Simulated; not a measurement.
CeZn3 in the AuCu3-type structure

Level of theory: DFT, PBE, scalar-relativistic, collinear spin; plane waves to 420 eV with PAW datasets, Γ-centred 8×8×8 mesh, 0.05 eV Gaussian smearing; PAW files: the program's generated set soft_2.

```xyz
4
Lattice="4.3700 0.0000 0.0000 0.0000 4.3700 0.0000 0.0000 0.0000 4.3700" Properties=species:S:1:pos:R:3 pbc="T T T"
Ce    0.0000    0.0000    0.0000
Zn    0.0000    2.1850    2.1850
Zn    2.1850    2.1850    0.0000
Zn    2.1850    0.0000    2.1850
```

This is a trial structure made by placing the elements on a prototype's sites, so it needn't be the stable form.

Magnetic state: ferromagnetic, site spin moments Ce 0.65 μB.

Which orbitals carry the states at the Fermi level, and how many states are there?

Within 0.1 eV of it: Ce 4f 78 %, Ce 5d 19 % (shares among the projected shells). The Fermi level sits on a steep edge: the density of states is 7.1, 9.9 and 19.8 states/eV per cell at −0.1, 0 and +0.1 eV.

Density of states (tetrahedra, averaged over 0.3 eV; states/eV per cell of 4 atoms; energy in eV from the Fermi level; projections on Löwdin-orthogonalised atomic orbitals, summed over sites):

| E | total | Ce 4f up | Ce 4f down | Zn 4s | Ce 5d up | Ce 5d down |
| --- | --- | --- | --- | --- | --- | --- |
| -5.80 | 0.6 | 0.0 | 0.0 | 0.4 | 0.0 | 0.0 |
| -5.50 | 0.8 | 0.0 | 0.0 | 0.5 | 0.0 | 0.0 |
| -5.20 | 1.2 | 0.0 | 0.0 | 0.8 | 0.1 | 0.1 |
| -4.90 | 1.4 | 0.0 | 0.0 | 0.9 | 0.2 | 0.2 |
| -4.60 | 0.8 | 0.0 | 0.0 | 0.4 | 0.1 | 0.1 |
| -4.30 | 0.6 | 0.0 | 0.0 | 0.3 | 0.1 | 0.1 |
| -4.00 | 0.7 | 0.0 | 0.0 | 0.4 | 0.1 | 0.1 |
| -3.70 | 0.9 | 0.0 | 0.0 | 0.5 | 0.1 | 0.1 |
| -3.40 | 1.3 | 0.0 | 0.0 | 0.7 | 0.2 | 0.1 |
| -3.10 | 2.1 | 0.0 | 0.0 | 1.1 | 0.3 | 0.3 |
| -2.80 | 2.0 | 0.0 | 0.0 | 1.2 | 0.3 | 0.3 |
| -2.50 | 1.8 | 0.0 | 0.0 | 1.1 | 0.3 | 0.3 |
| -2.20 | 1.4 | 0.0 | 0.0 | 0.7 | 0.2 | 0.2 |
| -1.90 | 1.2 | 0.0 | 0.0 | 0.5 | 0.2 | 0.2 |
| -1.60 | 1.1 | 0.0 | 0.0 | 0.4 | 0.3 | 0.2 |
| -1.30 | 1.2 | 0.0 | 0.0 | 0.3 | 0.3 | 0.3 |
| -1.00 | 1.8 | 0.1 | 0.1 | 0.2 | 0.4 | 0.3 |
| -0.70 | 1.6 | 0.1 | 0.1 | 0.1 | 0.4 | 0.4 |
| -0.40 | 3.8 | 0.6 | 0.1 | 0.2 | 1.3 | 0.7 |
| -0.10 | 7.6 | 3.1 | 0.4 | 0.2 | 1.1 | 1.5 |
| 0.20 | 19.7 | 15.6 | 1.5 | 0.1 | 0.6 | 1.0 |
| 0.50 | 18.1 | 2.5 | 13.0 | 0.1 | 1.0 | 0.6 |
| 0.80 | 8.6 | 0.4 | 6.4 | 0.1 | 0.5 | 0.7 |
| 1.10 | 2.1 | 0.2 | 0.7 | 0.0 | 0.4 | 0.5 |
| 1.40 | 1.3 | 0.1 | 0.2 | 0.0 | 0.3 | 0.3 |
| 1.70 | 1.2 | 0.1 | 0.1 | 0.0 | 0.3 | 0.3 |
| 2.00 | 1.1 | 0.0 | 0.1 | 0.1 | 0.2 | 0.3 |
| 2.30 | 0.9 | 0.0 | 0.1 | 0.1 | 0.1 | 0.2 |
| 2.60 | 1.7 | 0.1 | 0.0 | 0.2 | 0.4 | 0.2 |
| 2.90 | 2.7 | 0.1 | 0.1 | 0.4 | 0.4 | 0.4 |
| 3.20 | 2.7 | 0.0 | 0.1 | 0.4 | 0.5 | 0.5 |
| 3.50 | 2.2 | 0.0 | 0.0 | 0.3 | 0.7 | 0.5 |
| 3.80 | 3.3 | 0.0 | 0.0 | 0.4 | 0.9 | 0.8 |
| 4.10 | 3.9 | 0.0 | 0.0 | 0.5 | 0.7 | 0.9 |
| 4.40 | 2.9 | 0.0 | 0.0 | 0.4 | 0.5 | 0.6 |
| 4.70 | 2.6 | 0.0 | 0.0 | 0.5 | 0.3 | 0.5 |
| 5.00 | 1.6 | 0.0 | 0.0 | 0.4 | 0.2 | 0.2 |

These numbers lack spin–orbit coupling. Site moments are of spin, integrated over atomic spheres.

The open shells may stand above their lowest state, and forces and pressures are less sure for it.

Time and hardware: the run behind this (4 atoms in its input, 3 SCF iterations) took 19 s on 2 threads of AMD EPYC 9R45 (Zen 5), with a peak memory of 0.7 GiB. The command was `dft run input.yaml --threads 2 --pin off --max-ram 2662MiB --backend cpu --events-out ev --progress --plain --runs-dir out`. The host was shared with other jobs. The program was a development build.
